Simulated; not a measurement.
An input and the part of its output that reports the observables at the nuclei.

The cell is a structure deposited in the COD, relaxed with PBE at fixed cell and then changed (volume scaled by 0.94, ions relaxed).

```yaml
crystal:
  lattice:
    - [4.2112406814, 0.0, 0.0]
    - [-2.1056203407, 3.6470414115, 0.0]
    - [0.0, 0.0, 6.8668986221]
  atoms:
    - { symbol: Cd, position: [0.3333333333, 0.6666666667, 0.0004794859] }
    - { symbol: Cd, position: [0.6666666667, 0.3333333333, 0.5004794859] }
    - { symbol: Se, position: [0.3333333333, 0.6666666667, 0.3763105141] }
    - { symbol: Se, position: [0.6666666667, 0.3333333333, 0.8763105141] }
kpoints:
  mp_grid: { grid: [12, 12, 6] }
scf:
  occupations: { method: fermi_dirac, width: 0.02 }
hamiltonian:
  xc: pbe
  pseudopotentials: { kind: paw }
output:
  forces: true
  stress: true
  populations: true
  efg: { contact_densities: true }
relax:
  f_tol: 0.02
  max_steps: 60
```

```sh
dft run input.yaml --threads 1 --pin off --max-ram 3072MiB --backend cpu --events-out ev --progress --plain --runs-dir out
```

The run relaxes the ions first, and the block belongs to the relaxed positions.

Of the output, the block on the nuclei alone is shown; the set-up, the SCF iterations, energies, forces and stress are cut.

```
--- PAW observables at the nuclei: V_zz in 10²¹ V/m², potentials from the cell's mean, atoms counted from 1 ---
  atom   1  Cd V_zz =    +0.168481   η = 0.0000   by run symmetry: allowed
            electrostatic potential = -7705.160697 V   contact ρ = 1035912.942404 e/Å³
  atom   2  Cd V_zz =    +0.168481   η = 0.0000   by run symmetry: allowed
            electrostatic potential = -7705.160697 V   contact ρ = 1035912.942404 e/Å³
  atom   3  Se V_zz =    +0.166494   η = 0.0000   by run symmetry: allowed
            electrostatic potential = -4710.788034 V   contact ρ = 262874.737505 e/Å³
  atom   4  Se V_zz =    +0.166494   η = 0.0000   by run symmetry: allowed
            electrostatic potential = -4710.788034 V   contact ρ = 262874.737505 e/Å³
```

The relaxation (2 steps) took 34 s of wall time (32 s of CPU time) and 0.65 GiB at its peak, on 1 thread of Intel Xeon Platinum 8375C CPU @ 2.90GHz (Ice Lake) (x86_64; 16 cores open to the job, memory cap 3.0 GiB, no GPU), a shared host with a load of 0.3 a core.

Without spin–orbit coupling (the program notes it for Cd) the gradients can shift by some per cent, and by up to a factor of two, as the program warns. At this changed cell the PBE pressure is 7 GPa.
